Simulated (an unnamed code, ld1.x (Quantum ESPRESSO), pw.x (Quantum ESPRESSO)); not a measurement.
## Equation-of-state test of one PAW potential (Gd)

* Element: gadolinium (Gd)
* Generator: ld1.x (Quantum ESPRESSO) 7.5
* Type: PAW
* Functional: LDA (PW92)
* Relativity: scalar-relativistic
* Frozen core: [Kr] 4d10
* Valence charge: 18
* Reference configuration: 4f7 5s2 5p6 5d1 6s2 6p0
* Partial waves: 5s (bound): rcut 1.70, rcutus 1.95 bohr; 6s (bound): rcut 1.70, rcutus 1.95 bohr; 5p (bound): rcut 2.05, rcutus 2.35 bohr; 6p (bound, empty): rcut 2.05, rcutus 2.35 bohr; 5d (bound): rcut 2.70, rcutus 3.30 bohr; 5d channel at 2.15 Ry: rcut 2.70, rcutus 3.30 bohr; 4f (bound): rcut 1.30, rcutus 1.55 bohr; 4f channel at 0.65 Ry: rcut 1.30, rcutus 1.55 bohr
* Local potential: all-electron potential smoothed inside 1.45 bohr (lloc = -1)
* Core correction: Bessel-smoothed model core, default radius (core density twice the valence density)
* Augmentation charge: BESSEL, radius 1.10 bohr

Atomic tests: configuration tests: test run stopped at test 4 of 9 (negative rho); lowest eigenvalue of the overlap operator: -0.13 (p channel); it is negative, so in a basis up to 400 Ry S is not positive definite.

Crystal test: fcc Gd in pw.x 7.5, no spin, 13³ k-points, Fermi–Dirac smearing 0.01 Ry, cutoffs 120/900 Ry. The lattice is a test structure that the element need not adopt, and mesh and smearing are coarse. Spin polarisation and strong correlation are left out, which matters for this element.

pw.x input:

```
&control
  calculation='scf', prefix='x', pseudo_dir='./', outdir='./tmp', tstress=.true., disk_io='low'
/
&system
  ibrav=0, nat=1, ntyp=1, ecutwfc=120, ecutrho=900, nbnd=17,
  occupations='smearing', smearing='fd', degauss=0.01
/
&electrons
  conv_thr=1e-09, mixing_beta=0.4, electron_maxstep=70
/
ATOMIC_SPECIES
Gd 1.0 Gd.UPF
CELL_PARAMETERS angstrom
  0.00000000 2.25354175 2.25354175
  2.25354175 0.00000000 2.25354175
  2.25354175 2.25354175 0.00000000
ATOMIC_POSITIONS crystal
Gd 0.0000 0.0000 0.0000
K_POINTS automatic
13 13 13 0 0 0
```

```bash
pw.x < Gd.scf.in > Gd.scf.out
```

Problem. How does the run end?

Solution. Failed (cdiaghg: S matrix not positive definite). The atomic test gives a lowest overlap eigenvalue of -0.13 in the p channel. The largest radius (3.30 bohr) exceeds half the bond length (3.01 bohr), so the spheres overlap, which is one possible source of error among others. The ghost test of this file was not conclusive. Its overlap operator is not positive definite. Atomic configuration tests: test run stopped at test 4 of 9 (negative rho). The log shows:

```
Message from routine setup:
     using ibrav=0 with symmetry is DISCOURAGED, use correct ibrav instead
     lattice parameter (alat)  =       6.0225  a.u.
     unit-cell volume          =     154.4626 (a.u.)^3
     number of electrons       =        18.00
     number of Kohn-Sham states=           17
     kinetic-energy cutoff     =     120.0000  Ry
     charge density cutoff     =     900.0000  Ry
     scf convergence threshold =      1.0E-09
     Exchange-correlation= SLA  PW   NOGX NOGC
     number of k points=    84  Fermi-Dirac smearing, width (Ry)=  0.0100
     iteration #  1     ecut=   120.00 Ry     beta= 0.40
     total energy              =    -668.17422709 Ry
     estimated scf accuracy    <       0.50527127 Ry
     iteration #  2     ecut=   120.00 Ry     beta= 0.40
     total energy              =    -667.76225117 Ry
     estimated scf accuracy    <      10.71392722 Ry
     iteration #  3     ecut=   120.00 Ry     beta= 0.40
     total energy              =    -668.47306414 Ry
     estimated scf accuracy    <       0.00802647 Ry
     iteration #  4     ecut=   120.00 Ry     beta= 0.40
     Error in routine cdiaghg (60):
     S matrix not positive definite
```
